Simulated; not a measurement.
Level of theory: DFT PBE, scalar-relativistic, plane waves, PAW. The screen uses 420 eV, coarse Γ-centred meshes (up to 0.6 Å⁻¹ on the start cell), Gaussian smearing of 0.15 eV, tolerances of 0.08 eV/Å and 0.8 GPa and 16 steps at most, with the symmetry of each start kept. No spin polarisation. Energies are free energies per atom, good to about 0.1 eV/atom between metallic cells, end volumes are rough, and groups of ends are read at 0.1 Å.

Two unrelaxed guesses for Cd3SnS4:

A.

```xyz
8
Lattice="-2.8663 2.8663 5.7381 2.8663 -2.8663 5.7381 2.8663 2.8663 -5.7381" Properties=species:S:1:pos:R:3 pbc="T T T"
Cd    0.0000    0.0000    5.7381
Cd    0.0000    2.8663    2.8691
Cd    2.8663    0.0000    2.8691
Sn    0.0000    0.0000    0.0000
S     2.8663    0.0000    0.0000
S     0.0000    2.8663    0.0000
S     0.0000    0.0000    2.8817
S     0.0000    0.0000    8.5946
```

B.

```xyz
8
Lattice="4.8131 0.0000 0.0000 0.0000 4.8131 0.0000 0.0000 0.0000 9.7704" Properties=species:S:1:pos:R:3 pbc="T T T"
Cd    0.0000    2.4065    4.8852
Cd    2.4065    0.0000    4.8852
Cd    0.0000    0.0000    0.0000
Sn    0.0000    0.0000    4.8852
S     0.0000    2.4065    1.4741
S     2.4065    0.0000    1.4741
S     0.0000    2.4065    8.2963
S     2.4065    0.0000    8.2963
```

Problem. Which is lower as given, and which after relaxing?

Solution. As given, A is lower by 1.38 eV/atom. Relaxed, A is lower by 0.84 eV/atom, so the order holds. A goes from I4/mmm at 23.6 Å³/atom to I4/mmm at 21.7 Å³/atom and gains 0.03 eV/atom. B goes from P4/mmm at 28.3 Å³/atom to P4/mmm at 28.8 Å³/atom and gains 0.58 eV/atom. The closest pair in A goes from Cd–S at 2.86 Å to Cd–S at 2.69 Å. The closest pair in B goes from Cd–Sn at 2.41 Å to S–S at 2.14 Å. At the end: counting S atoms around Cd and Sn (those within 1.25 times the shortest such distance or 1.15 times the sum of covalent radii; the shortest distance is added where it is long for a bond; a slash parts the counts of unlike sites), A has Cd 6, Sn 6 and B has Cd 2/8, Sn 8 from 3.9 Å. B holds S–S pairs (shortest 2.14 Å); in A the shortest S–S distance is 3.88 Å.

Run times: of two of the runs behind this (PBE cell relaxation; inputs of 8 atoms), the shorter needed 52 s of wall time and the longer 2.2 min, on one thread of Intel Xeon at 2.5 GHz (Skylake/Cascade Lake). Launch command: `dft run input.yaml --threads 1 --pin off --max-ram 2560MiB --backend cpu --events-out ev --progress --plain --runs-dir out`. The hosts were shared, and the program was a development build.
